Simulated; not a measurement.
SiO2 as a 2H monolayer was relaxed with 5 functionals, cell and atoms free, the symmetry of the start kept (meshes: PBE 12×12×1, r2SCAN 12×12×1, PBEsol 12×12×1, LDA 12×12×1, HSE06 9×9×1). No spin polarisation. The prototype was imposed, so other structures may be more stable.

The PBE result:
```cif
data_structure
_symmetry_space_group_name_H-M 'P 1'
_symmetry_Int_Tables_number 1
_cell_length_a 2.6243
_cell_length_b 2.6243
_cell_length_c 28.1291
_cell_angle_alpha 90.000
_cell_angle_beta 90.000
_cell_angle_gamma 120.000
_cell_volume 167.77
loop_
_atom_site_label
_atom_site_type_symbol
_atom_site_fract_x
_atom_site_fract_y
_atom_site_fract_z
_atom_site_occupancy
Si1 Si 0.33333 0.66667 0.31995 1
O1 O 0.66667 0.33333 0.35861 1
O2 O 0.66667 0.33333 0.28130 1
```
Periodic in the plane only; c spans the vacuum.

In-plane lattice: a = 2.624 Å, b = 2.624 Å, γ = 120.0°; thickness between the outer nuclei 2.17 Å. Si has 6 O at 1.86 Å; O has 3 Si at 1.86 Å.

Problem. What lattice does LDA give?

Solution. a = 2.583 Å; the area differs by -3.1 % from PBE's. Around Si lie 6 O at 1.84 Å; around O lie 3 Si at 1.84 Å.

Problem. How does the cell change with PBEsol?

Solution. a = 2.603 Å; the area differs by -1.6 % from PBE's. Si is surrounded by 6 O at 1.85 Å; O is surrounded by 3 Si at 1.85 Å.

Problem. Held at the r2SCAN cell, what mean stress do LDA and PBE find, and does its sign point to their own minimum?

Solution. Yes. LDA -2.11 N/m, and its relaxed area is -1.2 % from r2SCAN's; PBE +3.19 N/m, and its relaxed area is +2.0 % from r2SCAN's. Compression counts positive, so a positive stress asks for a larger cell.

Run times: 7 timed runs behind this (inputs of 3 atoms) needed 2.5 to 56 s of wall time each (median 6.4 s), on 2 threads of AMD EPYC 7R13 (Zen 3), plus one NVIDIA H100 GPU for 5 of the runs. For example: LDA single point, 2.5 s on 2 threads; PBEsol relaxation, 4.9 s on one NVIDIA H100 GPU, with 2 threads; LDA relaxation, 6.7 s on one NVIDIA H100 GPU, with 2 threads; HSE06 relaxation, 56 s on one NVIDIA H100 GPU, with 2 threads. Each time covers all that its run computed. The hosts were shared, and the program was a development build.
